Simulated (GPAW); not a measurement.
Runs of GPAW 26.7.0 on CeS. It takes space group F-43m (No. 216, cubic). Conventional cell: a = 6.250 Å, b = 6.250 Å, c = 6.250 Å, α = 90.00°, β = 90.00°, γ = 90.00°. Ce (site symmetry -43m) is surrounded by 4 S at 2.71 Å. Around S (site symmetry -43m) lie 4 Ce at 2.71 Å. The cell comes from a database or a generator and needn't be the stable form of this composition.

```csv
level,potentials or basis,U,fixed moment (μB),gap on the mesh (eV),pressure (GPa),moment (μB)
LDA+U,"the program's PAW data sets (release 1.2.1) made for this functional, pw",Ce f U = 7 eV,-,none,(b),1.30
PBE+U,"GPAW PAW data sets (gpaw-data 1.2.1), pw",Ce f U = 4 eV,-,none,5.2,1.31
LDA+U,"the program's PAW data sets (release 1.2.1) made for this functional, pw",Ce f U = 7 eV,4.0,-,6.1,4.00
PBE+U,"GPAW PAW data sets (gpaw-data 1.2.1), pw",Ce f U = 3 eV,3.0,-,(a),3.00
```

Alike in all rows: task single point; spin collinear, ferromagnetic start; cell as given; k mesh 5 × 5 × 5; cutoff (eV) 800; smearing gaussian 0.05 eV.

Task: Estimate the missing entries.

Result: (a) 5.3; (b) 2.1.

Caveats: one-centre terms of the f shell are cut off; the magnetic or orbital state may not be the lowest; spin-orbit coupling is left out, which moves the levels of the heavy elements; the total moment is fixed, so each spin has its own Fermi level (some runs).

A k mesh can miss the band edges, and the runs leave out spin-orbit coupling on Ce.

A gap of «none» marks a metal or a gap under the smearing width.

Wall times with 2 atoms in the input: LDA+U single point (2 runs), 30 to 41 s each; PBE+U single point (2 runs), 35 to 44 s each. They ran on one thread of Arm Neoverse V1 or Intel Xeon Platinum 8488C (Sapphire Rapids). The times give a sense of scale, and aren't a controlled comparison. The hosts were shared with other jobs, which can slow a run.
